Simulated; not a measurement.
YbMn₂Ge₂ in the ThCr2Si2-type structure

Method: PBE+U (U_eff = 6 eV on Yb 4f), scalar-relativistic; collinear spin; PAW, 420 eV, Γ-centred 8×8×8 mesh, 0.05 eV Gaussian smearing; PAW files: the program's generated set soft_2.

```
Yb Mn Ge
1.0
    -1.99131    1.99131    5.48426
     1.99131   -1.99131    5.48426
     1.99131    1.99131   -5.48426
Yb Mn Ge
1 2 2
Direct
  0.00000 0.00000 0.00000
  0.75000 0.25000 0.50000
  0.25000 0.75000 0.50000
  0.37721 0.37721 0.00000
  0.62279 0.62279 0.00000
```

The Crystallography Open Database holds a cell of this formula and space group, from which this one stands far in volume, proportions or bonds. The database's entry of this formula in the relaxed cell's space group, I4/mmm, has axes of 4.043 × 4.043 × 10.941 Å and 17.89 Å³/atom (2000), the relaxed one 3.983 × 3.983 × 10.969 Å and 17.40.

Magnetic state: ferromagnetic, site spin moments Mn 2.23; Ge -0.08 μB.

The run above is the reference. The same cell was run again with other input settings; several of them aren't fit for production, so the rows show the settings' effect and aren't properties of the material.

```tsv
keys changed	outcome	ΔE (meV/atom)	P (GPa)	gap on the mesh (eV)	cell moment (μB)	largest force component (eV/Å)	SCF iterations	rough core-seconds	new warnings
none (reference)	converged	0.0	-0.1	metal	4.34	0.006	–	–	–
basis.ecutrho_ratio: 4 → 12; scf.occupations.width: 0.05 → 0.3	converged	0.4	-0.1	metal	4.30	0.025	18	130	–
scf.occupations.width: 0.05 → null; scf.occupations.method: "gaussian" → "tetrahedron"; scf.eigensolver.kind: "davidson"; basis.precision: "f64"	converged	0.3	-0.1	metal	4.34	0.009	20	130	band table not solved further; tetrahedron derivatives may miss energy slope
kpoints.mp_grid.grid: [8, 8, 8] → [6, 6, 6]	converged	-0.9	-0.2	metal	4.31	0.021	21	80	–
basis.xc_grid: 4; basis.ecutwfc: 420 → "550 eV"	converged	-1.6	-0.1	metal	4.34	0.007	21	200	other magnetic order
accuracy: "medium"; hamiltonian.pseudopotentials: {"kind": "nc"}	refused	–	–	–	–	–	0	0.1	–
scf.mixing.preconditioner: "kerker_dos"; scf.initial_density.chi_scale: 0.3	converged	0.0	-0.1	metal	4.34	0.006	19	140	other magnetic order
```

ΔE is the energy with the smearing extrapolated to zero. It is left out where the change alters the Hamiltonian or the spin treatment. The varied runs start from atomic densities (corrected by the program's trained start where that serves), with the default search for lower states unless a row changes it, while the reference went on from a saved state, so a magnet may end in another state whatever the setting.

What happens with these changes: scf.occupations.method: "gaussian" → "fermi_dirac"; scf.occupations.width: 0.05 → 0.15; scf.mixing.algorithm: "anderson"; scf.mixing.beta: 0.2; scf.mixing.ndim: 16?

outcome converged, ΔE (meV/atom) 1.3, P (GPa) 0.0, gap on the mesh (eV) metal, cell moment (μB) 4.28, largest force component (eV/Å) 0.046, SCF iterations 28, rough core-seconds 180.

2 further runs (cut off, refused for memory, with changed atoms or starts, or in doubt) are left out.

Of the reference: Open d and f shells can converge to several self-consistent states; this is the one that the run reached. Scalar-relativistic only: spin–orbit splittings of the heavy atoms' levels are missing. Site moments are of spin, integrated over atomic spheres. A U this large suits insulating oxides and halides; in metallic or weakly ionic compounds it tends to overlocalise the f shell and to swell the cell, often by several per cent. Moments, order and f weight that it makes in a metal aren't predictions.

Hardware for the timed runs behind this: 4 threads of Arm Neoverse V2. The hosts were shared with other jobs. The program was a development build.
